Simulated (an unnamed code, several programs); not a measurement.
Sr2TeSe as one 4-atom ordering (R-3m) on the rocksalt lattice, relaxed with PBE in the unnamed code (plane waves, PAW): the symmetry is R-3m (No. 166, trigonal); a = 4.594 Å, c = 22.605 Å in the conventional setting, 34.43 Å³ an atom. Se is surrounded by 6 Sr at 3.19 Å; Te is surrounded by 6 Sr at 3.32 Å; Sr is surrounded by 3 Se at 3.19 Å and 3 Te at 3.32 Å. The cell was then scaled with its shape and fractional coordinates held, which makes it stiffer than a relaxed compression. Simulation only: spin-unpolarised, and no claim that this is the phase found in nature.

| V (Å³/atom) | E (meV/atom) |
| --- | --- |
| 32.365 | 15.70 |
| 34.431 | 0.00 |
| 35.464 | 3.34 |
| 36.497 | 12.70 |

Q: Pass a cubic E = c₀ + c₁u + c₂u² + c₃u³, with u = V − 34.689 Å³, through these points.

A: c₀ = 0.21, c₁ = +1.655, c₂ = 3.200, c₃ = -0.1633 (meV and Å³).

Q: Where is the minimum, and what bulk modulus follows?

A: dE/du = 0 at u = -0.254, so V₀ = 34.44 Å³. B = V₀ d²E/dV² = 34.44 × (2c₂ + 6c₃u) = 34.44 × 6.649 = 229 meV/Å³, and 1 meV/Å³ is 0.16022 GPa: 37 GPa. A third-order Birch-Murnaghan fit to all five points gives 34.43 Å³ and 36 GPa.

Q: Predict the energy and the pressure at the withheld volume, 33.398 Å³.

A: With u = -1.291: E ≈ 3.76 meV and P = −dE/dV ≈ +1.19 GPa. The run gives 3.72 meV and, from its stress, +1.18 GPa.

Run times: 5 of the runs behind this (PBE single point; inputs of 4 atoms) took 4.5 to 5.1 s of wall time each (median 5 s), on 2 threads of Arm Neoverse V1. Launch command: `dft run input.yaml --threads 2 --pin off --max-ram 2764MiB --backend cpu --events-out ev --progress --plain --runs-dir out`. The hosts were shared, and the unnamed code was a development build.
